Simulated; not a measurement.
An input (plane waves, PAW) for RuF3 (ReO3-type structure) that has something wrong with it:

```yaml
crystal:
  lattice:
    - [4.0277621223, 0.0, 0.0]
    - [0.0, 4.0277621223, 0.0]
    - [0.0, 0.0, 4.0277621223]
  atoms:
    - { symbol: Ru, position: [0.0, 0.0, 0.0], spin: 1.0 }
    - { symbol: F, position: [0.5, 0.0, 0.0] }
    - { symbol: F, position: [0.0, 0.0, 0.5] }
    - { symbol: F, position: [0.0, 0.5, 0.0] }
basis:
  ecutwfc: 420
  ecutrho_ratio: 4
kpoints:
  mp_grid: { grid: [8, 8, 8] }
hamiltonian:
  xc: pbe
  hubbard: { sites: [{ species: Ru, l: d, u_eff: 20.0 }] }
scf:
  occupations: { method: gaussian, width: 0.05 }
  max_iter: 75
output:
  forces: true
  stress: true
magnetization:
  spin_polarized: true
```

Launched as:
```sh
dft run input.yaml --threads 2 --pin off --max-ram 2662MiB --backend cpu --events-out ev --progress --plain --runs-dir out
```

Q: What is wrong with it?

A: An enormous U. Against the sound input: hamiltonian.hubbard: {"sites": [{"species": "Ru", "l": "d", "u_eff": 20.0}]} (the cap on iterations is only a precaution).

What the program printed:

```
SCF iter   1: F=—  HF=-8284.865008 eV  |F-HF|=—  |Δ(HF+E_count)|=         —  Δρ=1.08e-1 (↑9.62e-2 ↓1.08e-1)  dr2=2.48e1  dr2_m=9.98e-1  M=2.721 μB ∫|m|=2.725 μB
SCF iter   2: F=—  HF=-8281.768468 eV  |F-HF|=—  |Δ(HF+E_count)|=    3.10e0  Δρ=3.80e-2 (↑3.80e-2 ↓3.29e-2)  dr2=5.36e-1  dr2_m=5.21e-1  M=2.915 μB ∫|m|=2.996 μB
SCF iter   3: F=—  HF=-8283.717766 eV  |F-HF|=—  |Δ(HF+E_count)|=    1.95e0  Δρ=2.66e-2 (↑1.78e-2 ↓2.66e-2)  dr2=4.74e-1  dr2_m=1.55e-1  M=3.365 μB ∫|m|=3.464 μB
SCF iter   4: F=—  HF=-8285.330255 eV  |F-HF|=—  |Δ(HF+E_count)|=    1.61e0  Δρ=1.72e-2 (↑1.35e-2 ↓1.72e-2)  dr2=8.57e-2  dr2_m=1.20e-1  M=3.901 μB ∫|m|=3.963 μB
SCF iter   5: F=—  HF=-8287.103131 eV  |F-HF|=—  |Δ(HF+E_count)|=    1.77e0  Δρ=3.27e-2 (↑2.39e-2 ↓3.27e-2)  dr2=1.00e0  dr2_m=2.52e-1  M=4.657 μB ∫|m|=4.657 μB
SCF iter   6: F=—  HF=-8289.368993 eV  |F-HF|=—  |Δ(HF+E_count)|=    2.27e0  Δρ=2.64e-2 (↑1.70e-2 ↓2.64e-2)  dr2=9.76e-1  dr2_m=8.40e-2  M=5.000 μB ∫|m|=5.000 μB
SCF iter   7: F=—  HF=-8291.409083 eV  |F-HF|=—  |Δ(HF+E_count)|=    2.04e0  Δρ=2.50e-2 (↑1.62e-2 ↓2.50e-2)  dr2=1.25e0  dr2_m=1.44e-2  M=5.000 μB ∫|m|=5.000 μB
Mixer restart at iter 7: flushing history
...
SCF iter  12: F=—  HF=-8293.702766 eV  |F-HF|=—  |Δ(HF+E_count)|=   2.70e-4  Δρ=1.70e-4 (↑8.28e-5 ↓1.70e-4)  dr2=5.73e-5  dr2_m=2.63e-6  M=5.000 μB ∫|m|=5.000 μB
SCF iter  13: F=—  HF=-8293.702710 eV  |F-HF|=—  |Δ(HF+E_count)|=   5.53e-5  Δρ=3.33e-5 (↑3.33e-5 ↓2.87e-5)  dr2=2.46e-6  dr2_m=1.83e-7  M=5.000 μB ∫|m|=5.000 μB
SCF iter  14: F=—  HF=-8293.702703 eV  |F-HF|=—  |Δ(HF+E_count)|=   7.62e-6  Δρ=6.47e-6 (↑6.08e-6 ↓6.47e-6)  dr2=1.33e-7  dr2_m=3.28e-9  M=5.000 μB ∫|m|=5.000 μB
SCF iter  15: F=-8293.702702 eV  HF=-8293.702702 eV  |F-HF|=2.02e-9  |Δ(HF+E_count)|=   7.23e-7  Δρ=1.83e-6 (↑8.80e-7 ↓1.83e-6)  dr2=3.36e-9  dr2_m=3.46e-10  M=5.000 μB ∫|m|=5.000 μB
```

```
SCF 1 converged in 15 iterations: F = -8293.702702 eV  dr2 = 3.36e-9
SCF converged after 15 iterations
Magnetization: 5.0000 μB (21.0000 up, 16.0000 down)
Absolute magnetization: 5.0000 μB (∫|ρ↑−ρ↓|, with the PAW one-centre terms)
Per-site moments (μB) at R_I (Å): [(3.48193, 0.83073), (0.07135, 0.83073), (0.07135, 0.83073), (0.07135, 0.83073)]
Free energy (F): -8293.702702 eV
E sigma→0 (E₀):  -8293.702702 eV
Fermi energy:    5.840614 eV
--- Forces (eV/Å), atoms counted from 1 ---
  atom   1  Ru     0.00000000     0.00000000     0.00000000
  atom   2  F      0.00000000     0.00000000     0.00000000
  atom   3  F      0.00000000     0.00000000     0.00000000
  atom   4  F      0.00000000     0.00000000     0.00000000
--- Stress (GPa, compression-positive) ---
       29.763444       0.000000       0.000000
        0.000000      29.763444       0.000000
        0.000000       0.000000      29.763444
  P = ⅓ Tr σ = 29.7634 GPa (297.634 kbar)
```

The run converged all the same; its pressure of 30 GPa shows the fault against the sound run's. Cost: 5.1 s on 2 threads of Arm Neoverse V2 (shared host), peak memory 0.4 GiB. The run before the change (PBE, 420 eV, 8×8×8 mesh) gave:

```tsv
run	P (GPa)	gap on the mesh (eV)	cell moment (μB)	largest force component (eV/Å)
sound	0.0	metal	1.94	0.000
spoiled	29.8	4.37	5.00	0.000
```

The two runs also differ in their start: the sound one had the moments 1.40, 0.00, 0.00, 0.00 μB typed, and went on from the state of an earlier run.

The start was a prototype's sites filled with these elements. The Crystallography Open Database lists the compound in space group R-3c, so this is a trial structure. The ideal cubic cell shuts out tilts of the octahedra, which such structures often take.

Of that run: The run wasn't fully tested for a lower electronic state. The moments were started parallel, and the real magnetic order may be another.
